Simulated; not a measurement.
**ScPt3: single run**

input.yaml:

```yaml
crystal:
  lattice:
    - [4.038679, 0.0, 0.0]
    - [0.0, 4.038679, 0.0]
    - [0.0, 0.0, 4.038679]
  atoms:
    - { symbol: Pt, position: [0.0, 0.5, 0.5] }
    - { symbol: Pt, position: [0.5, 0.0, 0.5] }
    - { symbol: Pt, position: [0.5, 0.5, 0.0] }
    - { symbol: Sc, position: [0.0, 0.0, 0.0] }
  symmetry: { tolerance: 0.0003 }
kpoints:
  mp_grid: { grid: [5, 5, 5], shift: [0, 0, 0] }
magnetization:
  spin_polarized: false
scf:
  occupations: { method: gaussian, width: 0.0161 }
  n_extra_bands: 4
hamiltonian:
  pseudopotentials: { kind: paw }
  xc: pbe
basis:
  ecutwfc: 500
output:
  forces: true
  stress: true
  eigenvalues: true
```

The command:

```bash
dft run input.yaml --threads 1 --pin off --max-ram 2560MiB --backend cpu --events-out ev --progress --plain --runs-dir out
```

Origin of the cell: a known structure type with other elements, at an estimated volume, so it need not be a known compound.

Output (shortened):

```
scf.n_extra_bands = 4 over 33 filled bands (N_el = 65.0): the run solves 37 bands
Pseudopotentials: kind: paw
Pseudopotential: Pt, paw, valence charge 18, recommended cutoff 420 eV (normal), Pt.paw
Pseudopotential: Sc, paw, valence charge 11, recommended cutoff 420 eV (normal), Sc.paw
Functional definition: PBE
  exchange = pbe_x(kappa = kappa, mu = beta*pi^2/3)
  correlation = pbe_c(beta = beta)
Crystal: 4 atoms, lattice volume = 65.875 Å³
Basis set: ecut = 500 eV, 1743 PW (Γ), exchange–correlation on 60×60×60 points (8 copies of the dense FFT grid, shifted against one another)
Bands: 37, of which v1, the nominal top of the filled ones, is band 33 counted from 1 (32 counted from 0)
Symmetry: 48 space group operations
Space group: Pm-3m (ITA 221), of the structure as read, at distance tolerance 1.2e-3 Å
[… 5 lines left out …]
Initial density: superposition of atomic densities (neutral atoms: chi_scale 0, normalization atom), corrected by the library's trained network
Functional: x = pbe(κ = 0.804, μ = 0.219515), c = pbe(β = 0.066725)
SCF iter   1: F=—  HF=-39709.038170 eV  Δρ=6.50e-3  dr2=1.44e-2
SCF iter   2: F=—  HF=-39709.039640 eV  Δρ=2.85e-3  dr2=2.96e-3  defer=8
SCF iter   3: F=—  HF=-39709.039571 eV  Δρ=1.77e-3  dr2=8.38e-4  defer=8
SCF iter   4: F=—  HF=-39709.039571 eV  Δρ=5.34e-4  dr2=2.75e-4  defer=8
SCF iter   5: F=—  HF=-39709.039559 eV  Δρ=3.05e-4  dr2=8.30e-5  defer=8
SCF iter   6: F=—  HF=-39709.039508 eV  Δρ=1.18e-4  dr2=1.23e-5  defer=8
SCF iter   7: F=—  HF=-39709.039506 eV  Δρ=3.46e-5  dr2=1.09e-6  defer=8
SCF iter   8: F=-39709.039506 eV  HF=-39709.039506 eV  Δρ=4.07e-6  dr2=1.61e-8
SCF 1 converged in 8 iterations: F = -39709.039506 eV  dr2 = 1.61e-8
SCF converged after 8 iterations
Free energy (F): -39709.039506 eV
Harris-Foulkes:  -39709.039506 eV  (|F-HF|=1.34e-8)
Internal energy: -39709.038674 eV  (E = F + TS)
E sigma→0 (E₀):  -39709.039090 eV
Entropy (-TS):   -0.000833 eV (-0.208 meV/atom)
Fermi energy:    19.364717 eV
--- Per-component energies (eV) ---
  E_band       = -646.020354
  E_kinetic    = 2175.916413
  E_local      = -5668.915420  (includes V_loc(G=0)·N_el)
  E_nonlocal   = 678.425112
  E_hartree    = 2095.166794
  E_xc         = -891.981796
  E_vxc        = -1040.666135  (∫ρ·V_xc dr)
  E_paw        = -29316.656082  (= ΣΔE_a)
  E_vpaw       = -981.107151  (= ΣTr[D̂ρ^β])
  E_aug_tail   = 0.000454  (compensation charges beyond the density's cutoff)
  E_ewald      = -8780.994149
  E_smearing   = -0.000833  (= −TS)
  Σ components = -39709.039506   (vs F -39709.039506, Δ=0.00e0)
--- Forces (eV/Å), atoms counted from 1 ---
  atom   1  Pt     0.000000     0.000000     0.000000
  atom   2  Pt     0.000000    -0.000000     0.000000
  atom   3  Pt    -0.000000    -0.000000     0.000000
  atom   4  Sc    -0.000000    -0.000000    -0.000000
  max |Σ_I F_I| component: 0.0 eV/Å
--- Stress (GPa, compression-positive) ---
       -4.023990       0.000000       0.000000
        0.000000      -4.023990       0.000000
        0.000000       0.000000      -4.023990
  P = ⅓ Tr σ = -4.0240 GPa (-40.240 kbar)
```

Caveats: no moments, though an odd count or open d shells may carry them; no spin-orbit coupling, though heavy elements are present; the k mesh is coarse if the cell is a metal.

The run took 1.9 s on 1 thread of Arm Neoverse V1 (shared host), peak memory 0.33 GiB, from the program's own first density.
